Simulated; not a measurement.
Theory: DFT PBE, scalar-relativistic, plane waves, PAW. Settings: cutoff 420 eV, Γ-centred meshes spaced at most about 0.3 Å⁻¹, and about 0.25 Å⁻¹ or finer for metals (2π included), Gaussian smearing. Collinear spin in cells that started with moments and kept them past the coarse steps, no spin elsewhere.

These are static total energies at zero pressure.

Two relaxed structures of AlCl₂F:

1. (site moments Cl 0.1 (×2); F 0.2 μB)

```xyz
4
Lattice="4.2275 0.0000 0.0000 0.0000 4.2275 0.0000 0.0000 0.0000 3.5250" Properties=species:S:1:pos:R:3 pbc="T T T"
Al    2.1137    2.1137    0.0000
Cl    2.1137    0.0000    1.7625
Cl    0.0000    2.1137    1.7625
F     0.0000    0.0000    0.0000
```

2. (no spin)

```xyz
4
Lattice="4.1132 0.0000 0.0000 0.0000 4.1132 0.0000 0.0000 0.0000 4.5829" Properties=species:S:1:pos:R:3 pbc="T T T"
Al    2.0566    2.0566    2.2915
Cl    0.0000    0.0000    2.2915
Cl    2.0566    2.0566    0.0000
F     0.0000    0.0000    0.0000
```

Question: Which form is favoured at zero pressure, and by what margin per atom?

Answer: Cell 2 is lower, by 152 meV/atom. Cell 1 has space group P4/mmm (No. 123), 15.7 Å³/atom and no gap on its mesh; cell 2 has space group P4/mmm (No. 123), 19.4 Å³/atom and no gap. Counting Cl or F atoms around Al (for each partner element, those within 1.25 times its shortest distance or 1.15 times the sum of covalent radii, where it is the nearest in units of that sum or under 1.3; the shortest distance is added where it is long for a bond), cell 1 has Al 8 from 2.8 Å and cell 2 has Al 2. Their magnetic states differ too. In cell 1, around Al lie 8 Cl at 2.75 Å, 4 F at 2.99 Å and 2 Al at 3.52 Å; Cl is surrounded by 4 Al at 2.75 Å, 4 F at 2.75 Å, 4 Cl at 2.99 Å and 2 Cl at 3.52 Å; around F lie 8 Cl at 2.75 Å, 4 Al at 2.99 Å and 2 F at 3.52 Å (long contacts). In cell 2, Al has 2 Cl at 2.29 Å and 4 Cl at 2.91 Å; around Cl on its first site lie 2 F at 2.29 Å and 4 Al at 2.91 Å; F has 2 Cl at 2.29 Å and 4 Cl at 2.91 Å (long contacts); 1 more site not described. Both come from invented guesses. A third cell relaxed alike, in P4/mmm, lies 1.41 eV/atom below the lower of the two.

Weakly bound directions are ill-defined at this level, which has no dispersion term (P4/mmm at 19.4 Å³/atom), and this can change margins and order among such cells. A magnetic state wasn't ruled out in cells without spin, among them P4/mmm at 19.4 Å³/atom. The magnetic state reached may not be the lowest. Cells relaxed within their symmetry can be saddle points. Some structure types and database cells were kept out of the candidates from the start, so a known form may be missing.

Cost: 3 of the runs behind this (PBE cell relaxation; inputs of 4 atoms) needed 4.7 to 29 s of wall time each, on one thread of AMD EPYC 9R45 (Zen 5). Launch command: `dft run input.yaml --threads 1 --pin off --max-ram 2560MiB --backend cpu --events-out ev --progress --plain --runs-dir out`. The hosts were shared, so the times are rough. The program was a development build.
